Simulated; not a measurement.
Cu Kα1 powder pattern (kinematic, no thermal factors).
```csv
2θ (°),relative intensity
23.72,22
24.72,2
27.44,100
27.50,49
37.26,2
39.19,39
39.23,77
46.33,9
46.40,4
48.54,42
51.25,1
56.63,14
56.76,6
59.10,1
62.25,2
62.31,3
64.05,19
64.08,18
64.17,17
71.06,27
71.14,13
76.08,2
84.25,5
84.36,8
89.10,2
89.16,1
89.27,1
```

The pattern is computed from a structure relaxed with DFT PBE, scalar-relativistic, plane waves, PAW. No spin polarisation. Its elements are Pb, Se, Te.

Give the structure.

Te3Pb4Se.
Space group I4/mmm (No. 139). a = 6.496 Å, b = 6.496 Å, c = 12.965 Å, α = 90.00°, β = 90.00°, γ = 90.00°
```tsv
atom	site	symmetry	x	y	z
Te	4d	-4m2	0.0000	0.5000	0.2500
Te	2a	4/mmm	0.0000	0.0000	0.0000
Pb	4c	mmm.	0.5000	0.0000	0.0000
Pb	4e	4mm	0.5000	0.5000	0.2398
Se	2b	4/mmm	0.5000	0.5000	0.0000
```

A pattern alone doesn't exclude other cells with like lines; this is the one computed.

The cell was found from a structure generator's guess, not taken from experiment.

Wall-clock times with 8 atoms in the input, where recorded: PBE cell relaxation, 1.9 min; PBE single point, 5.8 min. They ran on one thread of Intel Xeon Platinum 8488C (Sapphire Rapids). The times give a sense of scale, and aren't a controlled comparison. The hosts were shared, and the program was a development build.
